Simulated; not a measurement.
TiTe:

```
CELL_PARAMETERS angstrom
0.00000 3.31060 3.31060
3.31060 0.00000 3.31060
3.31060 3.31060 0.00000
ATOMIC_POSITIONS crystal
Ti 0.00000 0.00000 0.00000
Te 0.25000 0.25000 0.25000
```

The cell comes from a database or a generator and needn't be the stable form of this composition.

```yaml
Program: an electronic-structure code
Task: relaxation of cell and atoms
Functional: r2SCAN
Dispersion: D3(BJ)
Potentials_or_basis: built-in PAW
Cutoff: "500 eV (not typed: the program's choice for these potentials)"
k_mesh: 7 × 7 × 7
Occupations: fermi-dirac, width 0.05 eV
Spin: no spin polarisation
```

At the start: volume 36.28 Å³/atom.

Problem. How do energy, volume and symmetry change on relaxing?

Solution. It ends after 6 steps and the volume is 29.65 Å³/atom (-18.3 %); space group F-43m (No. 216, to 0.05 Å).

The path:
| step | energy change (eV) | largest force (eV/Å) | volume (Å³) |
| --- | --- | --- | --- |
| 1 | 0.0000 | 0.0000 | 72.57 |
| 2 | -0.3636 | 0.0000 | 62.46 |
| 3 | -0.3882 | 0.0000 | 57.97 |
| 4 | -0.3935 | 0.0000 | 59.40 |
| 5 | -0.3936 | 0.0000 | 59.29 |
| 6 | -0.3918 | 0.0000 | 59.29 |

Final structure:
```
Ti Te
1.0
     0.00000    3.09497    3.09497
     3.09497    0.00000    3.09497
     3.09497    3.09497    0.00000
Ti Te
1 1
Cartesian
  0.0000 0.0000 0.0000
  1.5475 1.5475 1.5475
```

Caveat: the volume moved by over 15 %; the plane-wave basis is chosen anew once the cell has moved, so the energies of steps on either side of that aren't comparable; pairwise dispersion overbinds metals, which lowers pressure and volume; the PAW data sets come from PBE, with cores solved anew for the run's functional, which leaves a small shift of forces and pressure; the dispersion damping was fitted for another functional or another form of the correction.

The r2SCAN+D3(BJ) cell relaxation behind this (2 atoms in its input) took 22 s on 2 threads of Arm Neoverse V2, with a peak memory of 0.56 GiB. The command was `dft run input.yaml --threads 2 --pin off --max-ram 5632MiB --backend cpu --events-out ev --progress --plain --runs-dir out`. The host was shared, and the program was a development build.
